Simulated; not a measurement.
NaCaS₂: reading a single point

```yaml
crystal:
  lattice:
    - [5.76713, 0.00000, 0.00000]
    - [-0.00705, 5.76416, 0.00000]
    - [-2.69187, -2.69732, 5.58551]
  atoms:
    - { symbol: Na, position: [0.36840, 0.63380, 0.74950] }
    - { symbol: Na, position: [0.63160, 0.36620, 0.25050] }
    - { symbol: S, position: [0.30910, 0.13190, 0.73990] }
    - { symbol: S, position: [0.69090, 0.86810, 0.26010] }
    - { symbol: Ca, position: [0.10271, 0.89721, 0.25000] }
    - { symbol: Ca, position: [0.89729, 0.10279, 0.75000] }
    - { symbol: S, position: [0.13190, 0.30930, 0.24060] }
    - { symbol: S, position: [0.86810, 0.69070, 0.75940] }
```

The numbers come from plane-wave PAW DFT: PBE, no spin polarisation, 420 eV, 4×4×3 (shifted by 0.5, 0, 0.5 steps) k points, fermi-dirac occupations (width 0.1 eV). Nothing was relaxed.

Task: Is it stable against the elements?

Result: -1.01 eV an atom against the elements' usual phases (free molecules for gases, crystals otherwise, with no correction for O₂ or N₂), so it is bound against them; other compounds may still compete. Relaxing would lower it.

Task: What happens at the Fermi level?

Result: It is a metal, with about 9.2 states/eV a cell as the mean within 0.25 eV of the Fermi level, mostly S p (97 %).

Task: Describe some of the short contacts.

Result: Ca–S at 2.41 Å: least valence density 0.42 e/Å³ and ELF 0.22 there. Na–S at 2.87 Å: least valence density 0.08 e/Å³ and ELF 0.02 there. These are pseudo-fields; inside the PAW spheres they differ from the all-electron ones.

Task: Where is the largest force?

Result: The largest is on Ca5 (and as large on other atoms): 3.24 eV/Å, components (2.29, -2.30, -0.01). It makes 131° with the line to a nearest neighbour, S7 at 2.41 Å.

Origin: a known structure type with other elements, at an estimated volume, so it need not be a known compound. Caveats: many states at the Fermi level without spin polarisation, so a magnetic state may lie lower; the k mesh is coarse if the cell is a metal; atoms or cell far from equilibrium.

The run behind this (8 atoms in its input) took 74 s on one thread (processor not recorded). The program was a development build.
